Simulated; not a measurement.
# How far is PAW off for TiI2?

```xyz
3
Lattice="3.8529 0.0000 0.0000 -1.9264 3.3367 0.0000 0.0000 0.0000 7.8257" Properties=species:S:1:pos:R:3 pbc="T T T"
Ti    0.0000    0.0000    0.0000
I     0.0000    2.2245    1.7609
I     1.9264    1.1122    6.0649
```

Atom numbers follow the list: Ti1, I2, I3.

The structure comes from a relaxation in the same program, started in the CdI2 type, and has space group P-3m1. Whether it is a known phase or the ground state wasn't checked.

Spin–orbit coupling is left out, though it moves levels of the heavy atoms by tenths of an eV or more.

Methods: DFT, PBE, PAW with the program's default frozen-core files, scalar-relativistic; DFT, PBE, all-electron LAPW, scalar-relativistic.

For PAW: a Γ-centred 12×12×7 k mesh, Fermi–Dirac smearing of 0.05 eV, cutoff 420 eV, no spin polarisation. LAPW targets a basis error of 1 meV/atom. The runs share mesh, smearing and spin set-up. Plane-wave (PAW) pressures include the program's estimate of the Pulay term.

Stress and pressure are positive in compression.

Levels count from the Fermi level.

PAW results:

```json
{"quantity": "pressure (GPa)", "PAW": "0.02"}
{"quantity": "highest filled level at Γ (eV)", "PAW": "-0.122"}
{"quantity": "lowest empty level at Γ (eV)", "PAW": "1.410"}
{"quantity": "highest filled level at A (eV)", "PAW": "-0.083"}
{"quantity": "lowest empty level at A (eV)", "PAW": "1.444"}
{"quantity": "highest filled level at M (eV)", "PAW": "-0.855"}
{"quantity": "lowest empty level at M (eV)", "PAW": "0.663"}
```

(1) What does all-electron LAPW give for the same quantities?

Answers

(1) 
```json
{"quantity": "pressure (GPa)", "LAPW": "0.02"}
{"quantity": "highest filled level at Γ (eV)", "LAPW": "-0.122"}
{"quantity": "lowest empty level at Γ (eV)", "LAPW": "1.410"}
{"quantity": "highest filled level at A (eV)", "LAPW": "-0.083"}
{"quantity": "lowest empty level at A (eV)", "LAPW": "1.444"}
{"quantity": "highest filled level at M (eV)", "LAPW": "-0.855"}
{"quantity": "lowest empty level at M (eV)", "LAPW": "0.663"}
```

Of two timed runs behind this (inputs of 3 atoms), the shorter needed 52 s of wall time and the longer 1.7 min, on one thread (processor not recorded). The program was a development build.
